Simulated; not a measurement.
# GdTl3 (AuCu3 type): zero-pressure volume and bulk modulus with r²SCAN + D3(BJ)-ATM

The task here is to estimate one member of a computed series from the others.

Method: DFT r²SCAN + D3(BJ)-ATM with U = 4 eV on Gd 4f, scalar-relativistic, plane waves, PAW.

2 further runs of the same task are left out: 1 that didn't finish, 1 set aside as unsound or not needed.

## The starting structure

It takes space group Pm-3m (No. 221, cubic). Conventional cell: a = 4.690 Å, b = 4.690 Å, c = 4.690 Å, α = 90.00°, β = 90.00°, γ = 90.00°. Around Gd (site symmetry m-3m) lie 12 Tl at 3.32 Å. Around Tl (site symmetry 4/mmm) lie 4 Gd at 3.32 Å and 8 Tl at 3.32 Å.

Structure file:

```
Gd Tl
1.0
     4.69000    0.00000    0.00000
     0.00000    4.69000    0.00000
     0.00000    0.00000    4.69000
Gd Tl
1 3
Direct
  0.00000 0.00000 0.00000
  0.00000 0.50000 0.50000
  0.50000 0.50000 0.00000
  0.50000 0.00000 0.50000
```

An earlier run on this cell at PBE+U (U_eff = 6 eV on Gd 4f) gave 4.01 GPa at 25.790 Å³/atom (6×6×6 mesh), a metal on this mesh, moments in the atoms' spheres Gd 7.18 μB. The cell is compressed at this level.

Set-up of the first run:

input.yaml

```yaml
crystal:
  lattice:
    - [4.6899983482, 0.0, 0.0]
    - [0.0, 4.6899983482, 0.0]
    - [0.0, 0.0, 4.6899983482]
  atoms:
    - { symbol: Gd, position: [0.0, 0.0, 0.0], spin: 7.9 }
    - { symbol: Tl, position: [0.0, 0.5, 0.5] }
    - { symbol: Tl, position: [0.5, 0.5, 0.0] }
    - { symbol: Tl, position: [0.5, 0.0, 0.5] }
basis:
  ecutwfc: 500
  ecutrho_ratio: 4
kpoints:
  mp_grid: { grid: [6, 6, 6] }
hamiltonian:
  xc: r2scan
  dispersion: d3bjatm
  hubbard: { sites: [{ species: Gd, l: f, u_eff: 4.0 }] }
scf:
  occupations: { method: gaussian, width: 0.05 }
  lower_state_search: "off"
output:
  forces: true
  stress: true
  eigenvalues: true
  populations: true
  hubbard: { sites: [{ species: Gd, l: f }] }
magnetization:
  spin_polarized: true
checkpoint:
  read: start.run
  write: ck
  compress: false
  write_wavefunctions: false
  write_every: 100000
```

start.run holds the state of a PBE+U run on this cell.

Started as:

```bash
$ dft run input.yaml --threads 4 --pin off --max-ram 6144MiB --backend cpu --events-out ev --progress --plain --runs-dir out
```

Steps of the session up to this table: At the given cell; Stepping to 26.035 Å³/atom; Stepping to 26.401 Å³/atom; Volume × 0.98 of the new zero; Volume × 1.02 of the new zero; Volume × 0.96 of the new zero; Volume × 1.04 of the new zero.

One table of the session follows, with a row left open; its other results are not shown here.

It belongs to the step «Energy and pressure against volume». 

```
volume (Å³/atom)  energy (meV/atom)  pressure (GPa)
          25.345               8.11            2.59
          25.873               1.92            1.22
          26.401               0.00            0.00
          26.929                  ?               ?
          27.457               7.01           -2.02
```

Estimate the missing values for volume (Å³/atom) = 26.929.

Worked estimate for «energy (meV/atom)». A straight line through the neighbours (26.401, 0.00) and (27.457, 7.01) gives 0.00 + (7.01 − 0.00) × (26.929 − 26.401) / (27.457 − 26.401) = 3.50; a parabola fitted to 3 rows on both sides gives 1.70.

The run gave: energy (meV/atom): 1.84; pressure (GPa): -1.07. In «energy (meV/atom)» the line misses by +1.66 and the parabola by -0.14.

Caveats from the session: Warnings in the runs' records: filled band counts differ across k points, stability check not made.

Cost: 8 of the runs behind this (inputs of 4 atoms) took 6.6 to 33 s of wall time each (median 30 s), on 4 threads of AMD EPYC (Zen 3). For example: PBE+U single point, 6.6 s. The hosts were shared, so the times are rough. The program was a development build.
